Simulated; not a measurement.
A crystal relaxed with r2SCAN in a plane-wave code has space group P6_3/mmc (No. 194) and a = 3.811 Å, c = 6.727 Å.

| atom | site | x | y | z |
| --- | --- | --- | --- | --- |
| Xx | 2a | 0.0000 | 0.0000 | 0.0000 |
| O | 2c | 0.3333 | 0.6667 | 0.2500 |

With r2SCAN the valence top lies at K and the conduction bottom at Γ, 2.73 eV higher; the smallest vertical gap, at M, is 2.97 eV. The HSE06 gap is indirect, 3.65 eV (K to Γ), below the direct gap of 3.91 eV at M. Meshes: r2SCAN 12×12×4, HSE06 6×6×4. r2SCAN's ε∞ is 4.0 along x and y, 4.2 along z.

Question: Which element is Xx?
A. Ca
B. Be
C. Mg
D. Ba

Answer: D. Xx is Ba: BaO in the NiAs-type structure. Around Ba lie 6 O at 2.77 Å; around O lie 6 Ba at 2.77 Å.

Note: simulated data, non-magnetic, for a generated structure that need not be the stable one.

The runs are scalar-relativistic, without spin-orbit coupling.

The meshes of the hybrids are coarse, so their gaps aren't converged to the digits shown.

Timing: 8 timed runs behind this (inputs of 4 atoms) took 3.9 s to 2.7 min of wall time each (median 25 s), on 2 threads (processor not recorded). Among them: r2SCAN single point, 6 s; r2SCAN relaxation, 32 s; HSE06 single point, 2.7 min. Each time covers all that its run computed. The program was a development build.
